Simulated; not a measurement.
Polymorphs of AlB5As6

These are results of an electronic-structure code, DFT PBE, scalar-relativistic, plane waves, PAW, not measurements. All cells share a 420 eV cutoff and Γ-centred k meshes spaced at most about 0.3 Å⁻¹ (about 0.25 or finer for metals, 2π included). No spin polarisation.

Formation energies are uncorrected and refer to the elements' standard structures at the same level.

These are static total energies at zero pressure. Larger cells and other orderings weren't all tried, so the list isn't exhaustive. For metals, differences of a few meV/atom aren't resolved. Kohn–Sham gaps at this level usually fall short of measured ones. The reference form of As is held partly by dispersion forces, which this level lacks.

Invented guesses were relaxed alike, and ends that match in structure were merged. ΔE counts from the first row. Coordination counts As atoms around Al and B (those within 1.25 times the shortest such distance or 1.15 times the sum of covalent radii, 1.27 where that leaves under three). The ends were matched against large subsets of the Crystallography Open Database and the Materials Project, so a missing match doesn't prove that a structure is unreported.

| # | reached from | type and space group | atoms | Å³/atom | coordination | ΔE (meV/atom) | gap on mesh (eV) | in databases |
| --- | --- | --- | --- | --- | --- | --- | --- | --- |
| 1 | Al and B ordered on zinc blende sites | P-4m2 (No. 115) | 12 | 15.3 | Al 4, B 4 | 0 | 0.55 | no match |
| 2 | Al and B ordered on zinc blende sites | C2 (No. 5) | 12 | 15.4 | Al 4, B 4 | 17 | 1.01 | no match |
| 3 | Al and B ordered on zinc blende sites | P3m1 (No. 156) | 12 | 15.3 | Al 4, B 4 | 21 | 0.00 | no match |

The lowest: Space group P-4m2 (No. 115), tetragonal, a = 3.484 Å, c = 15.137 Å. Al is surrounded by 4 As at 2.39 Å; B on a site of symmetry 2mm is surrounded by 4 As at 2.11 Å; around B on a second site of symmetry 2mm lie 4 As at 2.10–2.11 Å; B on a site of symmetry -4m2 is surrounded by 4 As at 2.11 Å; around As on its first site lie 4 B at 2.11 Å; 2 more sites not described. Its energy over the elements is 0.000 eV/atom. The formation energy is too near zero to say whether this cell lies below the elements. An observed structure of this formula, if there is one, may be missing.

```cif
data_structure
_symmetry_space_group_name_H-M 'P-4m2'
_symmetry_Int_Tables_number 115
_cell_length_a 3.4837
_cell_length_b 3.4837
_cell_length_c 15.1374
_cell_angle_alpha 90.000
_cell_angle_beta 90.000
_cell_angle_gamma 90.000
_cell_volume 183.71
loop_
_atom_site_label
_atom_site_type_symbol
_atom_site_symmetry_multiplicity
_atom_site_Wyckoff_symbol
_atom_site_fract_x
_atom_site_fract_y
_atom_site_fract_z
_atom_site_occupancy
Al1 Al 1 a 0.00000 0.00000 0.00000 1
B1 B 2 e 0.00000 0.00000 0.65703 1
B2 B 2 f 0.50000 0.50000 0.81412 1
B3 B 1 c 0.50000 0.50000 0.50000 1
As1 As 2 g 0.50000 0.00000 0.73555 1
As2 As 2 g 0.00000 0.50000 0.89179 1
As3 As 2 g 0.50000 0.00000 0.42150 1
```

The second: Space group C2 (No. 5), monoclinic, a = 11.089 Å, b = 4.980 Å, c = 7.037 Å, β = 108.3°. Al has 4 As at 2.36–2.37 Å; B on a site of symmetry 2 has 4 As at 2.10–2.17 Å; B on a site of symmetry 1 has 4 As at 2.09–2.11 Å; As on its first site has 3 B at 2.09–2.11 Å and 1 Al at 2.36 Å; 3 more sites not described. Counting As atoms around Al and B, the first and the second both have Al 4, B 4. Cells relaxed within their symmetry can be saddle points.

```yaml
crystal:
  lattice:
    - [5.54447, -2.48985, 0.00000]
    - [5.54447, 2.48985, 0.00000]
    - [-2.20733, 0.00000, 6.68161]
  atoms:
    - { symbol: Al, position: [0.99559, 0.00441, 0.00000] }
    - { symbol: B, position: [0.00750, 0.99250, 0.50000] }
    - { symbol: B, position: [0.32995, 0.32936, 0.65643] }
    - { symbol: B, position: [0.66535, 0.66907, 0.82548] }
    - { symbol: B, position: [0.33093, 0.33465, 0.17452] }
    - { symbol: B, position: [0.67064, 0.67005, 0.34357] }
    - { symbol: As, position: [0.27817, 0.72715, 0.27128] }
    - { symbol: As, position: [0.27285, 0.72183, 0.72872] }
    - { symbol: As, position: [0.53501, 0.09872, 0.90554] }
    - { symbol: As, position: [0.90128, 0.46499, 0.09446] }
    - { symbol: As, position: [0.58795, 0.07523, 0.41927] }
    - { symbol: As, position: [0.92477, 0.41205, 0.58073] }
```

Some types were kept out of the candidates beforehand, so the set may lack a known form.
